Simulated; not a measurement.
All numbers below come from DFT PBE, scalar-relativistic, plane waves, PAW. All cells share a 420 eV cutoff and Γ-centred k meshes spaced at most about 0.3 Å⁻¹ (about 0.25 or finer for metals, 2π included). No spin polarisation in the final relaxations.

These are static total energies at zero pressure. All come from trial cells, and lower structures may exist.

Question: These unrelaxed guesses for ZnCd5Te6 are each relaxed within their symmetry. Order them by the energy at which they end, lowest first.
A.

```
CELL_PARAMETERS angstrom
4.32003 0.00000 0.00000
0.00000 6.10945 0.00000
0.00000 0.00000 12.96009
ATOMIC_POSITIONS crystal
Zn 0.00000 0.00000 0.50000
Cd 0.00000 0.00000 0.83333
Cd 0.50000 0.50000 0.00000
Cd 0.00000 0.00000 0.16667
Cd 0.50000 0.50000 0.33333
Cd 0.50000 0.50000 0.66667
Te 0.00000 0.50000 0.83333
Te 0.50000 0.00000 0.00000
Te 0.00000 0.50000 0.16667
Te 0.50000 0.00000 0.33333
Te 0.00000 0.50000 0.50000
Te 0.50000 0.00000 0.66667
```

B.

```
CELL_PARAMETERS angstrom
4.32003 0.00000 0.00000
0.00000 4.32003 0.00000
0.00000 0.00000 18.32834
ATOMIC_POSITIONS crystal
Zn 0.50000 0.50000 0.00000
Cd 0.00000 0.00000 0.83333
Cd 0.00000 0.00000 0.16667
Cd 0.50000 0.50000 0.33333
Cd 0.00000 0.00000 0.50000
Cd 0.50000 0.50000 0.66667
Te 0.50000 0.00000 0.08333
Te 0.00000 0.50000 0.25000
Te 0.50000 0.00000 0.41667
Te 0.00000 0.50000 0.58333
Te 0.50000 0.00000 0.75000
Te 0.00000 0.50000 0.91667
```

Answer: B (ends in P-4m2, 0 meV/atom), A (ends in Pmmm, 202 meV/atom).

Spin–orbit coupling, which can matter for Te, is left out. Cells relaxed within their symmetry can be saddle points. Some types were kept out of the candidates beforehand, so the set may lack a known form.

Of two of the runs behind this (PBE cell relaxation; inputs of 12 atoms), the shorter took 3.3 min of wall time and the longer 7.7 min, on one thread of Intel Xeon 6975P-C (Granite Rapids). Launch command: `dft run input.yaml --threads 1 --pin off --max-ram 2560MiB --backend cpu --events-out ev --progress --plain --runs-dir out`. The hosts were shared with other jobs. The program was a development build.
